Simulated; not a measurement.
## Structure optimisation: copper, dhcp

The calculation used DFT, LDA (PW92), plane waves (420 eV) with PAW, scalar-relativistic. (PAW data from PBE, frozen cores regenerated.)

k-point mesh 14×14×4, Fermi-Dirac smearing 0.1 eV, no spin polarisation. Cell and atoms relax.

Starting structure:

```yaml
crystal:
  lattice:
    - [2.55616, 0.00000, 0.00000]
    - [-1.27808, 2.21370, 0.00000]
    - [0.00000, 0.00000, 8.34842]
  atoms:
    - { symbol: Cu, position: [0.00000, 0.00000, 0.00000] }
    - { symbol: Cu, position: [0.00000, 0.00000, 0.50000] }
    - { symbol: Cu, position: [0.33333, 0.66667, 0.25000] }
    - { symbol: Cu, position: [0.66667, 0.33333, 0.75000] }
```

Task: The pressure at the start is -12.4 GPa. By how much does the volume change?

Result: From 11.81 to 10.90 Å³ per atom, -7.7 %. The final cell has a = 2.488 Å, c = 8.129 Å (c/a = 3.267).

Task: How much energy does the relaxation gain?

Result: 38.3 meV per atom.

Path of the relaxation (the plane waves are chosen anew near the end, which can shift the energy a little):

| step | E − E(final) (meV/atom) | V (Å³/atom) | P (GPa) | max force (eV/Å) |
| --- | --- | --- | --- | --- |
| 0 | 38.26 | 11.810 | -12.38 | 0.000 |
| 1 | 7.83 | 11.300 | -6.25 | 0.000 |
| 2 | -0.38 | 10.824 | 1.27 | 0.000 |
| 3 | -0.61 | 10.901 | -0.09 | 0.000 |
| 4 | -0.62 | 10.896 | 0.00 | 0.000 |
| 5 | 0.00 | 10.896 | 0.01 | 0.000 |

Timing: the run behind this (4 atoms in its input) took 27 s of wall time on 2 threads (processor not recorded). The program was a development build.
